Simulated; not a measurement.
Where the states of BiSb lie

Space group P6_3mc (No. 186). a = 5.359 Å, b = 5.359 Å, c = 6.881 Å, α = 90.00°, β = 90.00°, γ = 120.00°
```json
{"atom": "Bi", "site": "2b", "symmetry": "3m.", "x": "0.3333", "y": "0.6667", "z": "0.9709"}
{"atom": "Sb", "site": "2b", "symmetry": "3m.", "x": "0.3333", "y": "0.6667", "z": "0.4051"}
```

The runs use the primitive cell with vectors (5.359, 0.000, 0.000), (-2.680, 4.641, 0.000), (0.000, 0.000, 6.881) Å, to which the k mesh refers.

The structure comes from a relaxation in the same program, started in the wurtzite type, and has space group P6_3mc. Whether it is a known phase or the ground state wasn't checked.

Spin–orbit coupling is left out, though it moves levels of the heavy atoms by tenths of an eV or more.

Computed with DFT, PBE, all-electron LAPW, scalar-relativistic.

Settings: a Γ-centred 8×8×5 k mesh, Fermi–Dirac smearing of 0.05 eV, basis error target 0.5 meV/atom, no spin polarisation.

States per eV and cell, averaged over 0.6 eV, from -12.4 to 6.0 eV, with energies (bin centres) from the Fermi level; empty bins are left out. 

```tsv
E (eV)	total
-12.2	1.46
-11.6	3.31
-11.0	1.88
-9.2	3.13
-8.6	2.18
-8.0	0.90
-7.4	0.40
-6.8	0.05
-4.4	1.20
-3.8	3.55
-3.2	2.85
-2.6	4.23
-2.0	3.45
-1.4	2.84
-0.8	1.54
-0.2	0.44
0.4	2.91
1.0	3.53
1.6	4.27
2.2	3.26
2.8	2.27
3.4	1.76
4.0	2.60
4.6	4.50
5.2	2.57
5.8	2.73
```

Time and hardware: the run behind this (4 atoms in its input) took 3.3 min on one thread (processor not recorded). Command: `dft run input.yaml --threads 1 --pin off --max-ram 3072MiB --backend cpu --events-out ev --progress --plain --runs-dir out`. The program was a development build.
